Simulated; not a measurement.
All numbers below come from an electronic-structure code, DFT PBE, scalar-relativistic, plane waves, PAW. All cells share a 420 eV cutoff and Γ-centred k meshes spaced at most about 0.3 Å⁻¹ (about 0.25 or finer for metals, 2π included). Spin is collinear in cells that carry moments; the others ran without spin or lost their moments.

All energies are static (0 K, no zero-point motion).

Two forms of TiInS3 were relaxed alike.

A. (parallel moments up to 1.8 μB, with smaller opposite ones on S)

```xyz
5
Lattice="4.9491 0.0000 0.0000 0.0000 4.9491 0.0000 0.0000 0.0000 4.9491" Properties=species:S:1:pos:R:3 pbc="T T T"
Ti    0.0000    0.0000    0.0000
In    2.4746    2.4746    2.4746
S     0.0000    2.4746    2.4746
S     2.4746    2.4746    0.0000
S     2.4746    0.0000    2.4746
```

B. (no moments)

```xyz
5
Lattice="4.7769 0.0000 0.0000 0.0000 4.7769 0.0000 0.0000 0.0000 4.7769" Properties=species:S:1:pos:R:3 pbc="T T T"
Ti    2.3885    2.3885    2.3885
In    0.0000    0.0000    0.0000
S     2.3885    0.0000    2.3885
S     2.3885    2.3885    0.0000
S     0.0000    2.3885    2.3885
```

Problem. Which arrangement of the elements on these sites is preferred, and by what margin?

Solution. B is lower, by 0.99 eV/atom. The two share one framework of sites and differ in which element sits where. A has the cubic perovskite type, space group Pm-3m (No. 221), 24.2 Å³/atom and no gap on its mesh; B has the cubic perovskite type, space group Pm-3m (No. 221), 21.8 Å³/atom and no gap. Counting S atoms around In and Ti (those within 1.25 times the shortest such distance or 1.15 times the sum of covalent radii, 1.27 where that leaves under three; the shortest distance is added where it exceeds 1.18 times the sum of covalent radii), A has Ti 12 from 3.5 Å, In 6 and B has Ti 6, In 12 from 3.4 Å. Their magnetic states differ too. The denser one is the lower, and pressure would at first widen the difference. Both come from invented guesses.

In Pm-3m at 21.8 Å³/atom an odd number of electrons in the primitive cell allows no gap without spin; a larger cell or a magnetic state could open one. Another magnetic order may lie lower.
